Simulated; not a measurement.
# LaP (rocksalt): a single-point run

Aim: a sound single-point run of LaP (rocksalt). The structure is shown as the input types it.

Program: an electronic-structure code. Level of theory: DFT PBE, spin-orbit coupling, plane waves, PAW. These are calculated values, not measurements.

2 further runs of the same task are left out: 1 that didn't finish, 1 set aside as unsound or not needed.

## (1) The system as given

The structure is cubic, space group Fm-3m (No. 225). The conventional cell has a = 6.052 Å, b = 6.052 Å, c = 6.052 Å, α = 90.00°, β = 90.00°, γ = 90.00°. La (site symmetry m-3m) has 6 P at 3.03 Å as nearest neighbours. P (site symmetry m-3m) has 6 La at 3.03 Å as nearest neighbours.

Structure file:

```
La P
1.0
     0.00000    3.02615    3.02615
     3.02615    0.00000    3.02615
     3.02615    3.02615    0.00000
La P
1 1
Direct
  0.50000 0.50000 0.50000
  0.00000 0.00000 0.00000
```

## (2) Input and run

input.yaml

```yaml
crystal:
  lattice:
    - [0.0, 3.0261532511, 3.0261532511]
    - [3.0261532511, 0.0, 3.0261532511]
    - [3.0261532511, 3.0261532511, 0.0]
  atoms:
    - { symbol: La, position: [0.5, 0.5, 0.5] }
    - { symbol: P, position: [0.0, 0.0, 0.0] }
basis:
  ecutwfc: 420
  ecutrho_ratio: 4
kpoints:
  mp_grid: { grid: [1, 1, 1] }
hamiltonian:
  xc: pbe
scf:
  occupations: { method: gaussian, width: 0.05 }
  max_iter: 80
output:
  forces: true
  stress: true
magnetization:
  noncollinear: true
  spin_orbit: true
```

Started as:

```bash
$ dft run input.yaml --threads 4 --pin off --max-ram 8192MiB --backend cpu --events-out ev --progress --plain --runs-dir out
```

**Question.** How will this run end, and is anything wrong with its input?

The program finished normally. It gives a pressure of 22 GPa, which is large; a structure far from rest gives such values too, whatever the setting.

In the input, kpoints.mp_grid.grid is [1, 1, 1]. Band dispersion is ignored when only one k-point is used.

The test: set kpoints.mp_grid.grid to [10, 10, 10].

Time and hardware: one of the runs behind this, the PBE single point with spin-orbit coupling (2 atoms in its input), took 11 s on 4 threads of AMD EPYC (Zen 3), with a peak memory of 0.61 GiB. The host was shared, and the program was a development build.
